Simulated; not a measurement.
## Is this PbF₄ structure a true minimum?

The cell was found from a structure generator's guess, not taken from experiment.

Theory: DFT PBE, scalar-relativistic, plane waves, PAW. Plane waves to 420 eV, a k mesh through Γ of 10×10×10 on the computed 5-atom cell and Gaussian smearing (0.02 eV); no spin polarisation.

The cell below (5 atoms, space group I4/mmm (No. 139)) is relaxed within its symmetry.

```
Pb F
1.0
    -2.18904    2.18904    4.44079
     2.18904   -2.18904    4.44079
     2.18904    2.18904   -4.44079
Pb F
1 4
Direct
  0.00000 0.00000 0.00000
  0.50000 0.00000 0.50000
  0.00000 0.50000 0.50000
  0.22382 0.22382 0.00000
  0.77618 0.77618 0.00000
```

For the test a repeat of it with 10 atoms (edges 5.41, 5.41, 6.19 Å) was strained at random (σ = 1.5 % a component), the atoms were moved at random (σ = 0.10 Å), and all was relaxed again on a coarse 4×4×2 mesh (in the run’s order of axes) with 0.10 eV smearing, with no symmetry imposed.

Weakly bound directions are ill-defined at this level, which has no dispersion term. These runs have no spin–orbit coupling, which can matter for Pb.

Question: Does it come back?

Answer: It returns, within 1 meV/atom of the unmoved cell on that mesh and with the same symmetry when read at 0.1 Å (P-1 at 0.01 Å, so small strains and shifts remain). So it is stable against the distortions that fit this cell and that this random move excites. Modes that don't fit the cell aren't tested.

Wall times, where recorded: PBE single point (10 atoms), 3.5 s; PBE cell relaxation (2 runs, 5 to 10 atoms), 51 to 53 s each. They ran on one thread of Intel Xeon 6975P-C (Granite Rapids). Launch command: `dft run input.yaml --threads 1 --pin off --max-ram 2560MiB --backend cpu --events-out ev --progress --plain --runs-dir out`. The times give a sense of scale, and aren't a controlled comparison. The hosts were shared, and the program was a development build.
